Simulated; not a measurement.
Computed with DFT PBE, scalar-relativistic, plane waves, PAW. Settings: cutoff 420 eV, Γ-centred meshes spaced at most about 0.3 Å⁻¹, and about 0.25 Å⁻¹ or finer for metals (2π included), Gaussian smearing. Collinear spin in cells that started with moments and kept them past the coarse steps, no spin elsewhere.

These are static total energies at zero pressure. All come from trial cells, and lower structures may exist.

Task: Which of these relaxed structures of VMo2S6 is the lowest in energy?
A.

```
V Mo S
1.0
     3.18741    0.00000    0.00000
    -1.59370    2.76038    0.00000
     0.00000    0.00000   22.23394
V Mo S
1 2 6
Cartesian
  0.0000 0.0000 11.1170
  0.0000 1.8403 18.5066
  1.5937 0.9201 3.7274
  1.5937 0.9201 16.9195
  0.0000 0.0000 2.1399
  0.0000 1.8403 9.6506
  1.5937 0.9201 12.5834
  0.0000 0.0000 20.0940
  0.0000 1.8403 5.3145
```

B.

```
V Mo S
1.0
     5.53226    0.00000    0.00000
    -2.76613    4.79108    0.00000
     0.00000    0.00000    7.30132
V Mo S
1 2 6
Direct
  0.00000 0.00000 0.00000
  0.66667 0.33333 0.00000
  0.33333 0.66667 0.00000
  0.00000 0.32653 0.20861
  0.67347 0.67347 0.20861
  0.32653 0.00000 0.20861
  0.00000 0.32653 0.79139
  0.67347 0.67347 0.79139
  0.32653 0.00000 0.79139
```

Result: B. It has space group P-62m (No. 189); the next, A, with space group P-3m1 (No. 164), lies 170 meV/atom higher. Largest moments: B no spin, A 0.2 μB. Counting S atoms around Mo and V (those within 1.25 times the shortest such distance or 1.15 times the sum of covalent radii), the lowest and the next both have V 6, Mo 6.

Weakly bound directions are ill-defined at this level, which has no dispersion term (P-62m, P-3m1), and this can change margins and order among such cells. In P-62m an odd number of electrons in the primitive cell allows no gap without spin; a larger cell or a magnetic state could open one. No Hubbard U is applied to the 3d shell of V. Another magnetic order may lie lower. Trial moments died out on the coarse mesh in P-62m; another magnetic start might hold. Cells relaxed within their symmetry can be saddle points. Some types were kept out of the candidates beforehand, so the set may lack a known form.

Wall times with 9 atoms in the input, where recorded: PBE single point, 30 s; PBE cell relaxation (2 runs), 2.5 to 3.4 min each. They ran on one thread of Intel Xeon 6975P-C (Granite Rapids). Launch command: `dft run input.yaml --threads 1 --pin off --max-ram 2560MiB --backend cpu --events-out ev --progress --plain --runs-dir out`. This isn't a like-for-like benchmark. The hosts were shared, so the times are rough. The program was a development build.
